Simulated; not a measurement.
Guessed and relaxed cells of BN

Recipe of this trial structure of BN: 4-connected net, two elements alternating (Pa-3, No. 205). Its size is a rough estimate.

start.xyz

```xyz
16
Lattice="4.1397 0.0000 0.0000 0.0000 4.1397 0.0000 0.0000 0.0000 4.1397" Properties=species:S:1:pos:R:3 pbc="T T T"
B     3.5232    3.5232    3.5232
B     2.6864    0.6165    1.4534
B     1.4534    2.6864    0.6165
B     0.6165    1.4534    2.6864
B     1.4534    3.5232    2.6864
B     2.6864    1.4534    3.5232
B     3.5232    2.6864    1.4534
B     0.6165    0.6165    0.6165
N     2.6864    2.6864    2.6864
N     1.4534    1.4534    1.4534
N     0.6165    2.6864    3.5232
N     3.5232    0.6165    2.6864
N     2.6864    3.5232    0.6165
N     3.5232    1.4534    0.6165
N     0.6165    3.5232    1.4534
N     1.4534    0.6165    3.5232
```

Theory: DFT PBE, scalar-relativistic, plane waves, PAW. Cutoff 420 eV, Gaussian smearing, Γ-centred meshes. Cell and atoms relax first on a coarse mesh and then on a converged one. In between, the cell is made exact in the group found at 0.06 Å. The steps can't lower the symmetry of their start. No spin polarisation.

end.xyz

```xyz
16
Lattice="4.5530 0.0000 0.0000 0.0000 4.5530 0.0000 0.0000 0.0000 4.5530" Properties=species:S:1:pos:R:3 pbc="T T T"
B     3.8216    3.8216    3.8216
B     3.0080    0.7315    1.5450
B     1.5450    3.0080    0.7315
B     0.7315    1.5450    3.0080
B     1.5450    3.8216    3.0080
B     3.0080    1.5450    3.8216
B     3.8216    3.0080    1.5450
B     0.7315    0.7315    0.7315
N     2.9738    2.9738    2.9738
N     1.5792    1.5792    1.5792
N     0.6973    2.9738    3.8557
N     3.8557    0.6973    2.9738
N     2.9738    3.8557    0.6973
N     3.8557    1.5792    0.6973
N     0.6973    3.8557    1.5792
N     1.5792    0.6973    3.8557
```

The symmetry stays Pa-3 (No. 205). The volume per atom grows by 33.0 %, from 4.4 to 5.9 Å³. The shortest distance goes from 1.45 Å (B–N) to 1.47 Å (B–N). The energy falls by about 0.61 eV/atom (the start's value is from the coarse mesh).

* Volume per atom: 5.90 Å³
* Density: 3.49 g/cm³
* Energy over the elements: −0.558 eV/atom
* Gap on the 6×6×6 mesh of the 16-atom cell: 4.00 eV

The zero of energy is the elements' standard structures at the same level (N₂ as a molecule); no fitted shifts are applied. Whether it is stable depends on the other phases of the system, which aren't compared here.

The last run used Gaussian smearing of 0.02 eV. Kohn–Sham gaps at this level usually fall short of measured ones. A later test with randomly moved atoms came back to the same energy, though modes that don't fit the test's cell weren't probed. In all, the 3 runs took 27 s on 1 thread of Intel(R) Xeon(R) Platinum 8559C (Emerald Rapids) (shared host).
